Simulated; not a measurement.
**IrRu4: competing structures**

These are results of an electronic-structure code, DFT PBE, scalar-relativistic, plane waves, PAW, not measurements. All cells share a 420 eV cutoff and Γ-centred k meshes spaced at most about 0.3 Å⁻¹ (about 0.25 or finer for metals, 2π included). No spin polarisation.

Formation energies are uncorrected and refer to the elements' standard structures at the same level.

All energies are static (0 K, no zero-point motion). Larger cells and other orderings weren't all tried, so the list isn't exhaustive. These runs have no spin–orbit coupling, which can matter for Ir.

Invented guesses were relaxed alike, and ends that match in structure were merged. ΔE counts from the first row. Coordination counts all near atoms (those within 1.25 times the shortest distance at each site). The ends were matched against large subsets of the Crystallography Open Database and the Materials Project, so a missing match doesn't prove that a structure is unreported.

| # | reached from | type and space group | atoms | Å³/atom | coordination | ΔE (meV/atom) | gap on mesh (eV) | in databases |
| --- | --- | --- | --- | --- | --- | --- | --- | --- |
| 1 | Ru and Ir ordered on hcp sites | P6_3/mmc (No. 194) | 10 | 13.9 | Ru 12, Ir 12 | 0 | 0.00 | no match |
| 2 | Ru and Ir ordered on fcc sites | I4/m (No. 87) | 5 | 13.9 | Ru 12, Ir 12 | 66 | 0.00 | no match |
| 3 | Ru and Ir ordered on fcc sites | R-3m (No. 166) | 5 | 14.0 | Ru 12, Ir 12 | 84 | 0.00 | no match |

The lowest: Space group P6_3/mmc (No. 194), hexagonal, a = 2.727 Å, c = 21.592 Å. Ru on its first site is surrounded by 9 Ru at 2.65–2.73 Å and 3 Ir at 2.70 Å; Ru on its second site is surrounded by 12 Ru at 2.65–2.73 Å; Ir has 6 Ru at 2.70 Å and 6 Ir at 2.73 Å. Its energy over the elements is −0.02 eV/atom. The formation energy is too near zero to say whether this cell lies below the elements. An observed structure of this formula, if there is one, may be missing.

```cif
data_structure
_symmetry_space_group_name_H-M 'P 1'
_symmetry_Int_Tables_number 1
_cell_length_a 2.7270
_cell_length_b 2.7270
_cell_length_c 21.5919
_cell_angle_alpha 90.000
_cell_angle_beta 90.000
_cell_angle_gamma 120.000
_cell_volume 139.05
loop_
_atom_site_label
_atom_site_type_symbol
_atom_site_fract_x
_atom_site_fract_y
_atom_site_fract_z
_atom_site_occupancy
Ru1 Ru 0.33333 0.66667 0.64826 1
Ru2 Ru 0.33333 0.66667 0.85174 1
Ru3 Ru 0.33333 0.66667 0.04978 1
Ru4 Ru 0.33333 0.66667 0.45022 1
Ru5 Ru 0.66667 0.33333 0.95022 1
Ru6 Ru 0.66667 0.33333 0.14826 1
Ru7 Ru 0.66667 0.33333 0.35174 1
Ru8 Ru 0.66667 0.33333 0.54978 1
Ir1 Ir 0.33333 0.66667 0.25000 1
Ir2 Ir 0.66667 0.33333 0.75000 1
```

The second: Space group I4/m (No. 87), tetragonal, a = 6.042 Å, c = 3.821 Å. Ru has 9 Ru at 2.67–2.72 Å and 3 Ir at 2.70–2.71 Å; around Ir lie 12 Ru at 2.70–2.71 Å. Counting all near atoms, the first and the second both have Ru 12, Ir 12. Cells relaxed within their symmetry can be saddle points.

```
Ru Ir
1.0
    -3.02075    3.02075    1.91052
     3.02075   -3.02075    1.91052
     3.02075    3.02075   -1.91052
Ru Ir
4 1
Direct
  0.90155 0.69795 0.59950
  0.30205 0.90155 0.20360
  0.69795 0.09845 0.79640
  0.09845 0.30205 0.40050
  0.50000 0.50000 0.00000
```

Some structure types and database cells were kept out of the candidates from the start, so a known form may be missing.
